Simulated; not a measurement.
Level of theory: DFT PBE, scalar-relativistic, plane waves, PAW. All cells share a 420 eV cutoff and Γ-centred k meshes spaced about 0.3 Å⁻¹ or finer (0.25 for metals, 2π included). These runs have no spin polarisation.

This relaxed Mg3Co2C cell comes from a structure search over trial cells.

```
CELL_PARAMETERS angstrom
3.60150 0.00000 0.00000
0.00000 3.60150 0.00000
0.00000 0.00000 9.84918
ATOMIC_POSITIONS crystal
Mg 0.50000 0.50000 0.80636
Mg 0.50000 0.50000 0.19364
Mg 0.50000 0.50000 0.50000
Co 0.00000 0.50000 0.00000
Co 0.50000 0.00000 0.00000
C 0.00000 0.00000 0.00000
```

Wave vectors count in units of this cell's reciprocal vectors.

**Question.** Is this structure dynamically stable, and if not, what does it turn into?

**Answer.** No. The phonons on a 2×2×1 q mesh of the computed 6-atom cell go imaginary, to 68i cm⁻¹ at q = (0.00, -0.50, 0.00). (Phonon run: 8×8×4 k mesh, Gaussian smearing of 0.10 eV.) With atoms moved at random and symmetry off, it falls by 149 meV/atom into P4/mmm (No. 123). Conventional cell: a = 3.664 Å, c = 7.116 Å. Mg on a site of symmetry 4mm has 4 Co at 2.61 Å and 4 Mg at 3.10 Å; Mg on a site of symmetry 4/mmm has 8 Mg at 3.10 Å and 2 C at 3.56 Å; Co is surrounded by 2 C at 1.83 Å, 4 Co at 2.59 Å and 4 Mg at 2.61 Å; C is surrounded by 4 Co at 1.83 Å, 8 Mg at 3.19 Å and 2 Mg at 3.56 Å.

```cif
data_structure
_symmetry_space_group_name_H-M 'P4/mmm'
_symmetry_Int_Tables_number 123
_cell_length_a 3.6642
_cell_length_b 3.6642
_cell_length_c 7.1158
_cell_angle_alpha 90.000
_cell_angle_beta 90.000
_cell_angle_gamma 90.000
_cell_volume 95.54
loop_
_atom_site_label
_atom_site_type_symbol
_atom_site_symmetry_multiplicity
_atom_site_Wyckoff_symbol
_atom_site_fract_x
_atom_site_fract_y
_atom_site_fract_z
_atom_site_occupancy
Mg1 Mg 2 g 0.00000 0.00000 0.26156 1
Mg2 Mg 1 d 0.50000 0.50000 0.50000 1
Co1 Co 2 f 0.00000 0.50000 0.00000 1
C1 C 1 c 0.50000 0.50000 0.00000 1
```

Spin polarisation was left out, though Co can carry moments; a magnetic state may lie lower. Phonons of metals hang on the k mesh and the smearing.

Wall time of the runs, where recorded: PBE cell relaxation (2 runs, 6 atoms), 77 s to 2 min each on one thread; PBE phonon run, 10 min on 3 threads. They ran on Arm Neoverse V1. Launch command of the longest: `dft run input.yaml --threads 3 --pin off --max-ram 7680MiB --backend cpu --events-out ev --progress --plain --runs-dir out`. Each time covers all that its run computed. The hosts were shared, so the times are rough. The program was a development build.
